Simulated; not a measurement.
Ba2SeS, ordered on the rocksalt lattice (P4/mmm) with 4 atoms a cell, relaxed with r2SCAN, was run in a PAW code under altered settings. All numbers are computed, without spin polarisation but where a row says otherwise.

```yaml
crystal:
  lattice:
    - [4.62449, 0.00000, 0.00000]
    - [0.00000, 4.62449, 0.00000]
    - [0.00000, 0.00000, 6.54121]
  atoms:
    - { symbol: S, position: [0.00000, 0.00000, 0.00000] }
    - { symbol: Ba, position: [0.00000, 0.00000, 0.50000] }
    - { symbol: Se, position: [0.50000, 0.50000, 0.50000] }
    - { symbol: Ba, position: [0.50000, 0.50000, 0.00000] }
```

The base run's other keys:
```yaml
kpoints:
  mp_grid: { grid: [4, 4, 2] }
hamiltonian:
  xc: hse06
scf:
  occupations: { method: fixed }
  n_extra_bands: 5
```

It takes 14 iterations with 2725 plane waves at 420 eV and 12 k points, and leaves a mean stress of -0.04 GPa. The gap over this mesh is 2.943 eV. It ran on 4 threads of Arm Neoverse N1, with other jobs on the host.

Outcomes, with energy and stress as changes against the base:
```
                                  setting    outcome  ΔF (meV/atom)  Δ mean stress (GPa)  gap on the mesh (eV)  iterations  wall time
    PBE hybrid, exx coeff 1.0, unscreened  converged              –                 -1.3                 8.574          20       47 s
PBE hybrid, exx coeff 0.15, omega 0.1 1/Å  converged              –                 +0.1                 2.782          13       34 s
           scf.occupations: gaussian 0.05  converged            0.0                  0.0                 2.943          14       34 s
```
A dash marks a value that wasn't obtained or can't be compared. Stress is positive in compression. The base took 34 s. The base's mesh is coarse for a hybrid, so its own values aren't converged.

- PBE hybrid, exx coeff 1.0, unscreened. That is 100 % exact exchange, at all ranges, against HSE06's 25 % screened at 0.208 1/Å. The mean stress moves by -1.3 GPa and the gap on the mesh by +5.631 eV (to 8.574). Totals of different functionals aren't comparable.
- PBE hybrid, exx coeff 0.15, omega 0.1 1/Å. That is 15 % exact exchange, screened with ω = 0.1 1/Å, against HSE06's 25 % screened at 0.208 1/Å. The mean stress moves by +0.1 GPa and the gap on the mesh by -0.161 eV (to 2.782). Totals of different functionals aren't comparable. The program warns that on this mesh the truncation of the exchange isn't bounded, so part of the change can be an error of the mesh.

Within 1 meV an atom, 0.1 GPa and 0.005 eV of the base stay: scf.occupations: gaussian 0.05.

Spin-orbit coupling is left out.

The program warns that its thresholds are loose for a hybrid's stress.

The meshes of the hybrids are coarse, so their gaps aren't converged to the digits shown.
